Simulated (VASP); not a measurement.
# LiH: MP2 pressure from two volumes

LiH, Fm-3m (no. 225), 2 atoms in the cell. HF, MP2 total energies; PAW potentials Li_sv_GW, H_GW (PBE set).

k mesh of the Hartree-Fock energy: 6 × 6 × 6; Volumes (share of the given one): 0.97, 1.03; Algorithm: Laplace-transformed MP2.

## Input

INCAR.step1:
```
ALGO = Normal
EDIFF = 1E-7
ENCUT = 550
GGA = PE
ISMEAR = 0
LASPH = True
LCHARG = False
LREAL = False
LWAVE = True
PREC = Accurate
SIGMA = 0.01
```

INCAR.step2:
```
AEXX = 1.0
AGGAC = 0.0
ALDAC = 0.0
ALGO = All
EDIFF = 1E-6
ENCUT = 550
GGA = PE
HFRCUT = -1
ISMEAR = 0
KPAR = 8
LASPH = True
LCHARG = False
LHFCALC = True
LREAL = False
LWAVE = False
PREC = Accurate
PRECFOCK = Fast
SIGMA = 0.01
```

INCAR.step3:
```
ALGO = Normal
EDIFF = 1E-6
ENCUT = 550
GGA = PE
ISMEAR = 0
LASPH = True
LCHARG = False
LREAL = False
LWAVE = True
PREC = Accurate
SIGMA = 0.01
```

INCAR.step4:
```
AEXX = 1.0
AGGAC = 0.0
ALDAC = 0.0
ALGO = All
EDIFF = 1E-7
ENCUT = 550
GGA = PE
HFRCUT = -1
ISMEAR = 0
LASPH = True
LCHARG = False
LHFCALC = True
LORBITALREAL = True
LREAL = False
LWAVE = True
PREC = Accurate
PRECFOCK = Fast
SIGMA = 0.01
```

INCAR.step5, as INCAR.step4 but for:
```
- ALGO = All
- EDIFF = 1E-7
+ ALGO = Exact
+ EDIFF = 1E-8
+ NBANDS = 531
+ NELM = 1
```

INCAR.step6, as INCAR.step5 but for:
```
- ALGO = Exact
- HFRCUT = -1
- LWAVE = True
- NBANDS = 531
- NELM = 1
+ ALGO = ACFDTRK
+ KPAR = 4
+ LMP2LT = True
+ LWAVE = False
+ NBANDS = 536
+ NOMEGA = 8
```

KPOINTS.step1:
```
Automatic mesh
0
Gamma
  6 6 6
  0 0 0
```

KPOINTS.step3:
```
Automatic mesh
0
Gamma
  3 3 3
  0 0 0
```

POSCAR.step1:
```
LiH
1.0
    0.0000000000      2.0161753610      2.0161753610
    2.0161753610      0.0000000000      2.0161753610
    2.0161753610      2.0161753610      0.0000000000
Li H
1 1
Direct
    0.0000000000      0.0000000000      0.0000000000
    0.5000000000      0.5000000000      0.5000000000
```

POSCAR.step7:
```
LiH
1.0
    0.0000000000      2.0569171532      2.0569171532
    2.0569171532      0.0000000000      2.0569171532
    2.0569171532      2.0569171532      0.0000000000
Li H
1 1
Direct
    0.0000000000      0.0000000000      0.0000000000
    0.5000000000      0.5000000000      0.5000000000
```

Commands (each step's output is kept before the next begins):
```
cat potpaw_PBE.64/Li_sv_GW/POTCAR potpaw_PBE.64/H_GW/POTCAR > POTCAR
cp INCAR.step1 INCAR
cp KPOINTS.step1 KPOINTS
cp POSCAR.step1 POSCAR
mpirun -np 8 vasp_std > vasp.out
cp INCAR.step2 INCAR
mpirun -np 8 vasp_std > vasp.out
rm WAVECAR CHG
cp INCAR.step3 INCAR
cp KPOINTS.step3 KPOINTS
mpirun -np 8 vasp_std > vasp.out
cp INCAR.step4 INCAR
mpirun -np 8 vasp_std > vasp.out
cp INCAR.step5 INCAR
mpirun -np 8 vasp_std > vasp.out
cp INCAR.step6 INCAR
mpirun -np 8 vasp_std > vasp.out
rm WAVECAR CHG
cp INCAR.step1 INCAR
cp KPOINTS.step1 KPOINTS
cp POSCAR.step7 POSCAR
mpirun -np 8 vasp_std > vasp.out
cp INCAR.step2 INCAR
mpirun -np 8 vasp_std > vasp.out
rm WAVECAR CHG
cp INCAR.step3 INCAR
cp KPOINTS.step3 KPOINTS
mpirun -np 8 vasp_std > vasp.out
cp INCAR.step4 INCAR
mpirun -np 8 vasp_std > vasp.out
cp INCAR.step5 INCAR
mpirun -np 8 vasp_std > vasp.out
cp INCAR.step6 INCAR
mpirun -np 8 vasp_std > vasp.out
```

## Result

- MP2 pressure (GPa): -2.0
- Pressure in Hartree-Fock (GPa): 1.0
- Volumes (Å³/atom): 8.196, 8.703
- Energy, smaller less larger volume (meV/atom): -6.4
- Pressure from correlation alone (GPa): -3.0

The pressure is the energy difference between the two volumes (0.97 and 1.03 of the given one) over their difference.

VASP 6.6.1 took 620 s on 8 cores (Intel Xeon 6975P-C (Granite Rapids)), a shared host.
